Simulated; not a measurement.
**Equation of state of cobalt, bcc**

Method: DFT, revPBE, plane waves (420 eV) with PAW, scalar-relativistic. The PAW files were generated under PBE, with cores re-solved for the functional.

The cell is scaled uniformly from the relaxed one, with fractional coordinates and shape fixed. Energies are extrapolated to zero smearing, pressures are those at the given smearing. Magnetic state: spin not included. Spin polarisation is off; a magnetic state may lie lower.

| V (Å³/atom) | E − E₀ (meV/atom) | P (GPa) |
| --- | --- | --- |
| 9.476 | 129.8 | 38.49 |
| 9.907 | 51.1 | 22.60 |
| 10.338 | 10.5 | 10.01 |
| 10.769 | 0.1 | 0.02 |
| 11.199 | 13.7 | -7.90 |
| 11.630 | 46.2 | -14.18 |
| 12.061 | 93.8 | -19.12 |

**Question.** Fit a third-order Birch-Murnaghan equation.

**Answer.** V₀ = 10.72 Å³/atom, B₀ = 226 GPa, B₀′ = 4.8.

Timing: 7 timed runs behind this (revPBE equation of state) needed 0.8 to 1.1 s of wall time each (median 0.88 s), on 2 threads of Arm Neoverse V2. The hosts were shared with other jobs. The program was a development build.
